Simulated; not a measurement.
Level of theory: DFT PBE, scalar-relativistic, plane waves, PAW. Settings: cutoff 420 eV, Γ-centred meshes spaced at most about 0.3 Å⁻¹ (2π included), Gaussian smearing. No spin polarisation in the final relaxations.

These are static total energies at zero pressure.

Two relaxed structures of GaB₃As₄:

1.

```
Ga B As
1.0
     3.53405    0.00000    0.00000
     0.00000    3.53405    0.00000
     0.00000    0.00000   10.27300
Ga B As
1 3 4
Direct
  0.00000 0.00000 0.00000
  0.50000 0.50000 0.26978
  0.00000 0.00000 0.50000
  0.50000 0.50000 0.73022
  0.50000 0.00000 0.15641
  0.00000 0.50000 0.38505
  0.50000 0.00000 0.61495
  0.00000 0.50000 0.84359
```

2.

```
Ga B As
1.0
    -2.52627    2.52627    5.01846
     2.52627   -2.52627    5.01846
     2.52627    2.52627   -5.01846
Ga B As
1 3 4
Cartesian
  0.0000 0.0000 5.0185
  0.0000 0.0000 0.0000
  2.5263 0.0000 2.5092
  0.0000 2.5263 2.5092
  1.3877 1.3877 3.6786
  1.1386 1.1386 -1.3398
  -1.3877 1.3877 6.3583
  1.3877 -1.3877 6.3583
```

Question: Which is lower in energy, and by how much?

Answer: Cell 2 is lower, by 3 meV/atom. Cell 1 has Ga and B ordered on zinc blende sites, space group P-4m2 (No. 115), 16.0 Å³/atom and a gap of 0.49 eV on its mesh; cell 2 has Ga and B ordered on zinc blende sites, space group I-42m (No. 121), 16.0 Å³/atom and a gap of 0.86 eV. Counting As atoms around B and Ga (those within 1.25 times the shortest such distance or 1.15 times the sum of covalent radii), cell 1 and cell 2 both have Ga 4, B 4. Both come from invented guesses.

Kohn–Sham gaps at this level usually fall short of measured ones. Cells relaxed within their symmetry can be saddle points.

Of two of the runs behind this (PBE cell relaxation; inputs of 8 atoms), the shorter needed 2.7 min of wall time and the longer 2.8 min, on one thread of Arm Neoverse V1. Launch command: `dft run input.yaml --threads 1 --pin off --max-ram 2560MiB --backend cpu --events-out ev --progress --plain --runs-dir out`. The hosts were shared with other jobs. The program was a development build.
